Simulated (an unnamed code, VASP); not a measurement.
Two plane-wave programs on Ni

```
CELL_PARAMETERS angstrom
2.50661 0.00000 0.00000
-1.25331 2.17079 0.00000
0.00000 0.00000 4.12037
ATOMIC_POSITIONS crystal
Ni 0.33333 0.66667 0.25000
Ni 0.66667 0.33333 0.75000
```

Alike in both runs: task single point; functional RPBE; k mesh 16 × 16 × 9; occupations fermi-dirac, width 0.1 eV; no spin polarisation.

```csv
,VASP,unnamed code
version,VASP 6.6.1,unnamed code
potentials or method,"VASP PAW PBE potentials, release 64 (Ni)","plane waves (420 eV) with PAW, scalar-relativistic"
plane-wave cutoff (eV),520,420
valence electrons in the cell,20,36
```

|  | VASP | unnamed code | unnamed code less VASP |
| --- | --- | --- | --- |
| pressure (GPa) | 0.3 | 0.0 | -0.31 |
| largest component of the traceless stress (GPa) | 0.08 | 0.02 | -0.055 |

The two sets of potentials don't hold the same shells in valence.

Caveats: the PAW data sets were made with another functional, which shifts forces and pressure a little (VASP); the run has no spin polarisation. Spin polarisation is off, so any magnetic state and its effect on volume and gap are missing.

How long it took:

- unnamed code: 1.4 s of wall time on 2 threads of an Arm Neoverse V2.

Each run was timed once on a shared host, so it is rough. A run may also have computed things that aren't shown. The unnamed code was a development build. These times show the scale of the cost.
